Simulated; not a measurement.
MgSe in the zincblende structure, relaxed with r2SCAN: it is cubic, F-43m (No. 216); conventional cell a = 5.947 Å, 26.29 Å³ an atom. Around Mg lie 4 Se at 2.58 Å; around Se lie 4 Mg at 2.58 Å. One-shot G0W0@PBE in a plane-wave code on a 6×6×6 mesh (contour deformation, no spin-orbit coupling), from a PBE gap of 2.646 eV over the mesh points (the G0W0 gap is direct on the mesh); the number N of bands summed and the screening cutoff rise together. Spin-unpolarised throughout. Whether this structure exists isn't addressed.

```tsv
N	cutoff (eV)	1000/N	G0W0 gap (eV)
132	100	7.576	4.050
301	180	3.322	4.137
```

Question: Lay a straight line in 1000/N through these rows.

Answer: The slope is -0.0205 eV per unit of 1000/N and the intercept 4.205 eV.

Question: Predict the gap at N = 572 (260 eV).

Answer: 4.205 + (-0.0205) × 1.748 = 4.169 eV; the run gives 4.165 eV, -0.004 eV from the line.

Question: With that run's result added, what limit do the last two rows suggest?

Answer: Their slope is (4.165 − 4.137)/(1.748 − 3.322) = -0.0178, which meets 1/N = 0 at 4.20 eV, against 4.205 eV from the first line. The slope flattens, so the first line overshoots; the k mesh isn't extrapolated.

The runs are scalar-relativistic, without spin-orbit coupling.

Cost: 3 timed runs behind this (inputs of 2 atoms) took 51 to 69 s of wall time each, on one NVIDIA H100 GPU, with 2 threads of AMD EPYC 7R13 (Zen 3). The hosts were shared, so the times are rough. The program was a development build.
